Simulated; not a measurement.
The calculation used an electronic-structure code, DFT PBE, scalar-relativistic, plane waves, PAW. All cells share a 420 eV cutoff and Γ-centred k meshes spaced about 0.3 Å⁻¹ or finer (0.25 for metals, 2π included). No spin polarisation.

All energies are static (0 K, no zero-point motion).

Two forms of Zn₂Pb₃ were relaxed alike.

A.

```yaml
crystal:
  lattice:
    - [4.11228, 0.00000, 0.00000]
    - [0.00000, 4.11228, 0.00000]
    - [0.00000, 0.00000, 8.10885]
  atoms:
    - { symbol: Zn, position: [0.50000, 0.00000, 0.25571] }
    - { symbol: Zn, position: [0.00000, 0.50000, 0.74429] }
    - { symbol: Pb, position: [0.00000, 0.50000, 0.36920] }
    - { symbol: Pb, position: [0.50000, 0.00000, 0.63080] }
    - { symbol: Pb, position: [0.50000, 0.50000, 0.00000] }
```

B.

```yaml
crystal:
  lattice:
    - [3.05834, -4.61163, 0.00000]
    - [3.05834, 4.61163, 0.00000]
    - [0.00000, 0.00000, 5.14987]
  atoms:
    - { symbol: Zn, position: [0.50000, 0.50000, 0.75424] }
    - { symbol: Zn, position: [0.50000, 0.50000, 0.24576] }
    - { symbol: Pb, position: [0.79786, 0.20214, 0.50000] }
    - { symbol: Pb, position: [0.20214, 0.79786, 0.50000] }
    - { symbol: Pb, position: [0.00000, 0.00000, 0.00000] }
```

Problem. Which form is favoured at zero pressure, and by what margin per atom?

Solution. A is lower, by 66 meV/atom. A has space group P-4m2 (No. 115), 27.4 Å³/atom and no gap on its mesh; B has space group Cmmm (No. 65), 29.1 Å³/atom and no gap. Counting all near atoms (those within 1.25 times the shortest distance at each site; a plus sign parts nearer from farther groups; a slash parts the counts of unlike sites), A has Zn 7, Pb 4+4/5+6 and B has Zn 2+2, Pb 6+1/8. The denser one is the lower, and pressure would at first widen the difference. Even the lower one lies +0.15 eV/atom against the reference forms of the elements (uncorrected), so neither is stable at this level. Both come from trial cells of a structure search, whose lowest cell (P-3m1, 27.5 Å³/atom) lies 15 meV/atom below the lower of the two.

Spin–orbit coupling, which can matter for Pb, is left out. Cells relaxed within their symmetry can be saddle points. Some types were kept out of the candidates beforehand, so the set may lack a known form.

Timing: 3 of the runs behind this (PBE cell relaxation; inputs of 5 atoms) took 37 s to 2.5 min of wall time each, on one thread of Intel Xeon Platinum 8375C (Ice Lake). Launch command: `dft run input.yaml --threads 1 --pin off --max-ram 2560MiB --backend cpu --events-out ev --progress --plain --runs-dir out`. The hosts were shared, and the program was a development build.
